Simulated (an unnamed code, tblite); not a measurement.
# Mg$_{2}$SO with GFN2-xTB from a Python script

These are simulated results from tblite 0.8.0, not measurements. The cell was built from a prototype and was relaxed with r2SCAN in plane waves (unnamed code). It may be hypothetical. All runs are without spin polarisation.

It is trigonal, P3m1 (No. 156); conventional cell a = 3.627 Å, c = 5.923 Å, 16.87 Å³ an atom. O has 4 Mg at 1.95–2.15 Å; S has 4 Mg at 2.33–2.45 Å; Mg has 1 O at 1.95 Å and 3 S at 2.33 Å; Mg has 3 O at 2.15 Å and 1 S at 2.45 Å.

tblite solves periodic systems at the zone centre alone, so the script builds a cluster of 3×3×2 conventional cells (72 atoms), which folds in a coarse mesh of k points.

Input script:

```python
import json
from ase import Atoms
from ase.build import make_supercell
from ase.units import Bohr, GPa, Hartree
from tblite.interface import Calculator

atoms = Atoms(['O', 'S', 'Mg', 'Mg'],
              cell=[[3.62717084, 0.0, 0.0], [-1.81358542, 3.1412221, 0.0], [0.0, 0.0, 5.92297093]],
              scaled_positions=[[0.666666667, 0.333333333, -0.000140152], [0.333333333, 0.666666667, 0.496618483], [0.666666667, 0.333333333, 0.670169125], [0.333333333, 0.666666667, 0.083352543]],
              pbc=True)
cluster = make_supercell(atoms, [[3, 0, 0], [0, 3, 0], [0, 0, 2]])
calc = Calculator('GFN2-xTB', cluster.numbers, cluster.positions / Bohr, lattice=cluster.cell[:] / Bohr, periodic=cluster.pbc)
calc.set('temperature', 0.02 / Hartree)
calc.set('max-iter', 150)
res = calc.singlepoint()
levels = res.get('orbital-energies') * Hartree
nv = round(res.get('orbital-occupations').sum() / 2)
cells = len(cluster) // len(atoms)
out = {'energy_per_cell': res.get('energy') * Hartree / cells, 'homo': levels[nv - 1], 'lumo': levels[nv],
       'stress': (-res.get('virial') * Hartree / cluster.get_volume() / GPa).tolist(), 'charges': res.get('charges')[:len(atoms)].tolist(), 'electrons': 2 * nv / cells}
json.dump(out, open('results.json', 'w'))
for key, value in out.items():
    print(key, value)
```

Command: `python run.py`.

What it printed:

```
------------------------------------------------------------
  cycle        total energy    energy error   density error
------------------------------------------------------------
      1     -139.1502391190  -1.3951470E+02   5.5713590E-01
      2     -152.8198305225  -1.3669591E+01   2.3895593E-01
      3     -153.3184154523  -4.9858493E-01   3.0962848E-01
      4     -154.8406644419  -1.5222490E+00   2.0983316E-01
      5     -152.6851709544   2.1554935E+00   3.9011938E-01
      6     -152.0118058598   6.7336509E-01   4.5573108E-01
      7     -152.9820462625  -9.7024040E-01   3.8262414E-01
      8     -152.9016907289   8.0355534E-02   3.8486183E-01
      9     -152.9808908672  -7.9200138E-02   3.7577147E-01
     10     -153.4548450275  -4.7395416E-01   3.2324358E-01
     11     -154.8634168371  -1.4085718E+00   1.6972841E-01
     12     -155.1156204935  -2.5220366E-01   1.3276164E-01
     13     -155.3762722581  -2.6065176E-01   7.6126120E-02
     14     -155.3667608888   9.5113693E-03   7.0139940E-02
     15     -155.4217225328  -5.4961644E-02   5.7109706E-02
     16     -155.4374069786  -1.5684446E-02   5.3426113E-02
     17     -155.4036698273   3.3737151E-02   4.5303837E-02
     18     -155.4132486557  -9.5788284E-03   3.1376134E-02
     19     -155.4347760334  -2.1527378E-02   2.8752602E-02
     20     -155.3973179793   3.7458054E-02   2.6024648E-02
     21     -155.4057362769  -8.4182977E-03   2.4148635E-02
     22     -155.4083764843  -2.6402074E-03   2.3435115E-02
     23     -155.4069417386   1.4347456E-03   2.3679979E-02
     24     -155.4033982156   3.5435231E-03   2.4096218E-02
     25     -155.4045532938  -1.1550783E-03   2.3857649E-02
     26     -155.4044750772   7.8216642E-05   2.3868548E-02
     27     -155.4048809747  -4.0589749E-04   2.3806330E-02
     28     -155.4058079717  -9.2699701E-04   2.3645537E-02
     29     -155.4057583877   4.9583974E-05   2.3650150E-02
     30     -155.4069656019  -1.2072142E-03   2.3446585E-02
     31     -155.4107587427  -3.7931408E-03   2.2613274E-02
     32     -155.4165135558  -5.7548131E-03   2.1567291E-02
     33     -155.4222117865  -5.6982307E-03   2.0664396E-02
     34     -155.4264630558  -4.2512693E-03   1.9993865E-02
     35     -155.4273777942  -9.1473841E-04   1.9842606E-02
     36     -155.4270490390   3.2875514E-04   1.9908724E-02
     37     -155.4262716249   7.7741417E-04   2.0059259E-02
     38     -155.4257812595   4.9036539E-04   2.0140152E-02
     39     -155.4266500146  -8.6875510E-04   1.9990858E-02
     40     -155.4480279605  -2.1377946E-02   1.6405180E-02
     41     -155.4571097120  -9.0817515E-03   1.4843513E-02
     42     -155.4609829467  -3.8732347E-03   1.4156196E-02
     43     -155.4629767913  -1.9938446E-03   1.3792304E-02
     44     -155.4605127398   2.4640515E-03   1.4250505E-02
     45     -155.4592784572   1.2342826E-03   1.4483402E-02
     46     -155.4601142383  -8.3578109E-04   1.4336352E-02
     47     -155.4610622332  -9.4799495E-04   1.4168237E-02
     48     -155.4832113993  -2.2149166E-02   9.1843719E-03
     49     -155.4815029850   1.7084143E-03   9.5970444E-03
     50     -155.4848017679  -3.2987830E-03   8.6062947E-03
     51     -155.4777556327   7.0461352E-03   1.0521000E-02
     52     -155.4882830139  -1.0527381E-02   7.4764894E-03
     53     -155.4901067346  -1.8237207E-03   6.7954394E-03
     54     -155.4850985889   5.0081457E-03   8.4898594E-03
     55     -155.4807429781   4.3556108E-03   9.7292790E-03
     56     -155.4876316297  -6.8886515E-03   7.6708684E-03
     57     -155.4971137099  -9.4820802E-03   3.0709537E-03
     58     -155.4905214773   6.5922326E-03   6.5918860E-03
     59     -155.4916411382  -1.1196609E-03   6.1350984E-03
     60     -155.4933066188  -1.6654807E-03   5.3853956E-03
     61     -155.4960701487  -2.7635298E-03   3.8341169E-03
     62     -155.4968708811  -8.0073246E-04   3.2360859E-03
     63     -155.4986340629  -1.7631817E-03   1.0989168E-03
     64     -155.4984792346   1.5482828E-04   1.4021675E-03
     65     -155.4987500697  -2.7083508E-04   7.3468562E-04
     66     -155.4987606795  -1.0609857E-05   6.9693689E-04
     67     -155.4988020243  -4.1344773E-05   4.9992995E-04
     68     -155.4988218547  -1.9830413E-05   3.5728102E-04
     69     -155.4988250512  -3.1964802E-06   3.2103144E-04
     70     -155.4987817771   4.3274121E-05   5.7548714E-04
     71     -155.4987590659   2.2711224E-05   6.7115317E-04
     72     -155.4987598557  -7.8987915E-07   6.6480941E-04
     73     -155.4987586666   1.1891677E-06   6.4280484E-04
     74     -155.4988073646  -4.8698082E-05   4.0531840E-04
     75     -155.4988078070  -4.4234739E-07   4.0259442E-04
     76     -155.4987840443   2.3762698E-05   5.2843202E-04
     77     -155.4988126823  -2.8637998E-05   3.6024319E-04
     78     -155.4988197366  -7.0543105E-06   3.0107371E-04
     79     -155.4988234472  -3.7105688E-06   2.3909623E-04
     80     -155.4988264975  -3.0503564E-06   1.7950338E-04
     81     -155.4988269009  -4.0339407E-07   1.6438541E-04
     82     -155.4988269726  -7.1674975E-08   1.6328602E-04
     83     -155.4988269076   6.4993571E-08   1.5744999E-04
     84     -155.4988230292   3.8783722E-06   2.0277012E-04
     85     -155.4988158965   7.1327467E-06   2.7554242E-04
     86     -155.4988099399   5.9565867E-06   3.2505898E-04
     87     -155.4988178892  -7.9493225E-06   2.5658170E-04
     88     -155.4987438154   7.4073789E-05   6.6194618E-04
     89     -155.4987101623   3.3653116E-05   7.8045890E-04
     90     -155.4988045413  -9.4379004E-05   3.6126390E-04
     91     -155.4988228322  -1.8290859E-05   1.9759155E-04
     92     -155.4988224222   4.0995002E-07   2.0281866E-04
     93     -155.4988247432  -2.3209946E-06   1.7099474E-04
     94     -155.4988155121   9.2311367E-06   2.7293096E-04
     95     -155.4988100527   5.4593764E-06   3.1707796E-04
     96     -155.4988160937  -6.0409872E-06   2.6149411E-04
     97     -155.4988272368  -1.1143081E-05   1.0746004E-04
     98     -155.4988274673  -2.3049063E-07   1.0203680E-04
     99     -155.4988210773   6.3899577E-06   2.0795084E-04
    100     -155.4988286285  -7.5511586E-06   5.5609701E-05
    101     -155.4988064476   2.2180886E-05   3.3759495E-04
    102     -155.4988142881  -7.8404662E-06   2.7215208E-04
    103     -155.4988205079  -6.2198700E-06   2.0619506E-04
    104     -155.4988207682  -2.6029298E-07   2.0297502E-04
    105     -155.4988213162  -5.4795402E-07   1.9596932E-04
    106     -155.4988269806  -5.6644686E-06   9.8250476E-05
    107     -155.4988131146   1.3866063E-05   2.8256641E-04
    108     -155.4988174101  -4.2955417E-06   2.4083140E-04
    109     -155.4988223740  -4.9639040E-06   1.8082364E-04
    110     -155.4988284182  -6.0442115E-06   4.2745558E-05
    111     -155.4988285540  -1.3578591E-07   3.3862893E-05
    112     -155.4988281516   4.0246778E-07   5.5699840E-05
    113     -155.4988276749   4.7660831E-07   7.3782337E-05
    114     -155.4988279958  -3.2081545E-07   6.2358575E-05
    115     -155.4988277618   2.3395259E-07   7.1112306E-05
    116     -155.4988281001  -3.3831608E-07   5.7346472E-05
    117     -155.4988281135  -1.3346096E-08   5.6748716E-05
    118     -155.4988287038  -5.9034727E-07   1.3686841E-05
------------------------------------------------------------

energy_per_cell -235.07436967758258
homo -13.121359186440019
lumo -13.121359055645556
stress [[-7.3432463587101084, -0.0001340926390481383, 2.002466943300239e-06], [-0.00013409263904792717, -7.343401715299061, -9.801449905952525e-07], [2.002466943180635e-06, -9.801449906894694e-07, -6.61931838047446]]
charges [-0.4459116721590124, -0.42739463603461775, 0.44299312172841326, 0.4302463271162193]
electrons 16.0
```

The cycle table is in hartree for the whole cluster, and the lines after it are in eV (the energy for one cell). The printed stress is in GPa and positive in compression, and the pressure is its mean diagonal.

GFN2-xTB gives no gap at the points read. On the same cell, plane-wave PBE (unnamed code, 12×12×4 k points and the special points) gives a gap of 1.60 eV and r2SCAN a gap of 2.15 eV; on shared hosts these took about 11 and 26 core-seconds on the 4-atom cell. Semilocal gaps usually lie below measured ones. This method closes a gap that PBE finds, a failure in kind.

The same script was run on cells scaled at fixed shape and fractional coordinates:

```
volume (Å³/atom)  energy (meV/atom)  pressure (GPa, positive in compression)  gap (eV)
           14.85              -63.2                                    -2.27      0.00
           15.86              -39.2                                    -5.19      0.00
           16.87                0.0                                    -7.10      0.00
           17.88               49.8                                    -8.57      0.00
           18.90              107.3                                    -9.55      0.00
```

The minimum lies beyond the smallest of these volumes.

xTB was fitted mostly to molecules, and a small cluster samples few k points, so gaps, pressures and kinks along a curve can be far from a solid's.
